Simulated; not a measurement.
The cell was built from the rocksalt type and relaxed in the same program, and has space group Fm-3m; it needn't be a known or the stable phase.

A run on YbS: DFT, PBE, all-electron LAPW, scalar-relativistic. The input:

```yaml
crystal:
  lattice:
    - [0.0, 2.7903506274, 2.7903506274]
    - [2.7903506274, 0.0, 2.7903506274]
    - [2.7903506274, 2.7903506274, 0.0]
  atoms:
    - { symbol: Yb, position: [0.0, 0.0, 0.0] }
    - { symbol: S, position: [0.5, 0.5, 0.5] }
kpoints:
  mp_grid: { grid: [13, 13, 13] }
scf:
  occupations: { method: fermi_dirac, width: 0.08 }
hamiltonian:
  xc: pbe
  pseudopotentials:
    kind: all_electron
    lapw: { basis_error: 0.001, muffin_tin_radii: { Yb: 1.483, S: 1.483 } }
output:
  forces: true
  stress: true
  eigenvalues: true
```

**Question.** Is the run sound, and if not, why?

**Answer.** No. The input was rejected before any iteration. The typed spheres overlap: twice 1.483 Å exceeds the shortest distance, 2.790 Å; smaller radii, or none typed, cure it. It says:
```
Error: `kind: all_electron` solves this crystal on LAPW (the input types lapw, or this build lists no dataset of some species for it), and no LAPW basis is found for it: the given muffin-tin radii of S and Yb, or the smallest supported ones, add up to 2.966 Å, and 2.790 Å are free between these atoms; give smaller radii, or leave one out; where each species has a listed dataset, leave lapw and dirac_shells out and run without spin–orbit coupling, or set another kind (and leave the keys of all_electron out)
```
 The same cell converged in the base run, which differs by not having this change: all sphere radii typed as 1.483 A.
